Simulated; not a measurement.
input.yaml

```yaml
crystal:
  lattice:
    - [0.0, 2.4494676805, 2.4494676805]
    - [2.4494676805, 0.0, 2.4494676805]
    - [2.4494676805, 2.4494676805, 0.0]
  atoms:
    - { symbol: Be, position: [0.125, 0.125, 0.125] }
    - { symbol: Be, position: [0.875, 0.875, 0.875] }
hamiltonian:
  xc: pbe
  pseudopotentials:
    kind: paw
    paw:
      Be: "pseudopotentials/Be.paw"
basis:
  ecutwfc: 420
  fft_grid_basis: typed
kpoints:
  mp_grid: { grid: [18, 18, 18], shift: [0, 0, 0] }
magnetization:
  spin_polarized: false
scf:
  occupations: { method: fermi_dirac, width: 0.1 }
output:
  write_density: true
  write_potential: true
  elf: true
  volumetric_format: npy
```

Output

```
Engine: dft, x86_64-unknown-linux-gnu
Pseudopotentials: kind: paw
Pseudopotential: Be, paw, valence charge 2, recommended cutoff 420 eV (normal) 
Functional definition: PBE
  parameter kappa = 0.804
  parameter beta = 0.06672455060314922
  exchange = pbe_x(kappa = kappa, mu = beta*pi^2/3)
  correlation = pbe_c(beta = beta)
Crystal: 2 atoms, lattice volume = 29.393 Å³
Basis set: ecut = 420 eV, 561 PW (Γ)
Bands: 6, of which v1, the nominal top of the filled ones, is band 2 counted from 1 (1 counted from 0)
Symmetry: 48 space group operations
Space group: Fd-3m (ITA 227), of the structure as read, at distance tolerance 3.1e-5 Å
k-points: 195 of 5832
Non-local potential: Be, projectors of the file, l = 0: 2, l = 1: 2, l = 2: 1
PAW form: soft (Blöchl's): semilocal exchange-correlation on the pseudo side does not see the compensation charge
PAW one-centre angular grid: Be, 110 points (default); XC on 64 Gauss nodes
Initial density: superposition of atomic densities (neutral atoms: chi_scale 0, normalization atom), corrected by the library's trained network
Initial wavefunctions: pseudopotential atomic-orbital guess
Functional: x = pbe(κ = 0.804, μ = 0.2195149727645171), c = pbe(β = 0.06672455060314922)
SCF iter   1: F=—  HF=-182.268990 eV  |F-HF|=—  |Δ(HF+E_count)|=         —  Δρ=2.13e-3  dr2=7.14e-4  ethr=1.77e-3  ⟨swp⟩=5.3  Hψ=10738  notcnv=0
SCF iter   2: F=—  HF=-182.270267 eV  |F-HF|=—  |Δ(HF+E_count)|=   1.28e-3  Δρ=1.14e-3  dr2=2.08e-4  ethr=1.79e-5  ⟨swp⟩=2.0  Hψ=3081  notcnv=0
SCF iter   3: F=—  HF=-182.270780 eV  |F-HF|=—  |Δ(HF+E_count)|=   5.13e-4  Δρ=2.01e-5  dr2=1.53e-7  ethr=5.20e-6  ⟨swp⟩=2.0  Hψ=1550  notcnv=0
SCF iter   4: F=—  HF=-182.270780 eV  |F-HF|=—  |Δ(HF+E_count)|=   5.66e-9  Δρ=4.33e-6  dr2=3.29e-9  ethr=3.83e-9  ⟨swp⟩=2.4  Hψ=1632  notcnv=0
iter 5 did not close the SCF: its close was put off for the readings that it lacked (scf_convergence_deferred on its scf_iter line)
SCF iter   5: F=-182.270780 eV  HF=-182.270780 eV  |F-HF|=1.75e-11  |Δ(HF+E_count)|=   7.79e-9  Δρ=2.30e-7  dr2=7.82e-12  ethr=8.23e-11  ⟨swp⟩=2.0  Hψ=1552  notcnv=0
SCF iter   6: F=-182.270780 eV  HF=-182.270780 eV  |F-HF|=2.84e-14  |Δ(HF+E_count)|=  1.88e-11  Δρ=1.09e-8  dr2=1.24e-14  ethr=1.00e-12  ⟨swp⟩=1.1  Hψ=3416  notcnv=0
SCF 1 converged in 6 iterations: F = -182.270780 eV  dr2 = 1.24e-14
SCF converged after 6 iterations
Free energy (F): -182.270780 eV
Harris-Foulkes:  -182.270780 eV  (|F-HF|=2.84e-14)
Internal energy: -182.239717 eV  (E = F + TS)
E sigma→0 (E₀):  -182.255248 eV
Entropy (-TS):   -0.031063 eV (-15.532 meV/atom)
Fermi energy:    2.377840 eV
--- Per-component energies (eV) ---
  E_band       = -1.736017
  E_kinetic    = 31.890806
  E_local      = -9.570466  (includes V_loc(G=0)·N_el)
  E_nonlocal   = 11.556408
  E_hartree    = 1.582193
  E_xc         = -35.023540
  E_vxc        = -35.686510  (∫ρ·V_xc dr)
  E_paw        = -119.340555  (= ΣΔE_a)
  E_vpaw       = -3.090641  (= ΣTr[D̂ρ^β])
  E_aug_tail   = -0.000001  (compensation charges beyond the density's cutoff)
  E_ewald      = -63.334563
  E_smearing   = -0.031063  (= −TS)
  E_closure    = 0.000000  (closes the sum)
  Σ components = -182.270780   (vs F -182.270780, Δ=0.00e0)
--- Band table (eV; the first three rows and the last of 195) ---
  k-point 0: bands = ["-4.9134", "7.1299", "7.1299", "7.1299", "9.6663", "9.6663"]
  k-point 1: bands = ["-4.8670", "6.7184", "7.0185", "7.0185", "9.8110", "9.8110"]
  k-point 2: bands = ["-4.7277", "5.8234", "6.7525", "6.7525", "10.1596", "10.1596"]
  k-point 194: bands = ["0.6851", "0.6851", "1.6194", "1.6194", "11.5387", "11.5387"]
```

Launched by

```sh
dft run input.yaml --threads 1 --pin off --max-ram 3584MiB --backend cpu --events-out ev --progress --plain --runs-dir out
```

On 1 thread of Intel(R) Xeon(R) Platinum 8259CL CPU @ 2.50GHz (Skylake/Cascade Lake) (shared host) this took about 4.6 s of wall time and 4.1 s of CPU time.
